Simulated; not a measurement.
Level of theory: DFT PBE, scalar-relativistic, plane waves, PAW. Settings: cutoff 420 eV, Γ-centred meshes spaced at most about 0.3 Å⁻¹, and about 0.25 Å⁻¹ or finer for metals (2π included), Gaussian smearing. Cells run with spin keep no moment; the others have no spin polarisation.

Temperature and zero-point effects are left out.

Two relaxed structures of Si5C:

1. Space group Pmmm (No. 47), orthorhombic, a = 3.360 Å, b = 3.499 Å, c = 7.369 Å. Si on a site of symmetry mm2 is surrounded by 6 Si at 2.40–2.51 Å; Si on a second site of symmetry mm2 has 1 C at 1.86 Å and 4 Si at 2.51 Å; around Si on a site of symmetry mmm lie 4 C at 2.43 Å and 2 Si at 2.49 Å; around C lie 2 Si at 1.86 Å and 4 Si at 2.43 Å.

2. Space group P6/mmm (No. 191), hexagonal, a = 4.698 Å, c = 4.735 Å. Around Si on a site of symmetry mmm lie 4 Si at 2.35 Å and 4 Si at 2.73 Å; around Si on a site of symmetry -6m2 lie 9 Si at 2.71–2.73 Å and 3 C at 2.71 Å; C is surrounded by 6 Si at 2.71 Å (long contacts).

Question: Which would you expect to be lower, and how large is the difference?

Answer: Cell 1 is lower, by 0.83 eV/atom. Cell 1 has space group Pmmm (No. 47), 14.4 Å³/atom and no gap on its mesh; cell 2 has space group P6/mmm (No. 191), 15.1 Å³/atom and no gap. Counting Si atoms around C (those within 1.25 times the shortest such distance or 1.15 times the sum of covalent radii; a plus sign parts nearer from farther groups; the shortest distance is added where it is long for a bond), cell 1 has C 2 and cell 2 has C 6+12 from 2.7 Å. Cell 1 holds Si–Si bonds in all directions (shortest 2.40 Å); cell 2 holds Si–Si nets (shortest 2.35 Å). The denser one is the lower, and pressure would at first widen the difference. Even the lower one lies +0.55 eV/atom against the reference forms of the elements (uncorrected), so neither is stable at this level. Both come from invented guesses. Shaken at random and relaxed again, cell 2 falls into a cell with space group P2_1 (No. 4), 0.97 eV/atom lower and the lowest form computed, so it is a saddle point or a shallow minimum.

Cells without such a test can be saddle points. Some structure types and database cells were kept out of the candidates from the start, so a known form may be missing.
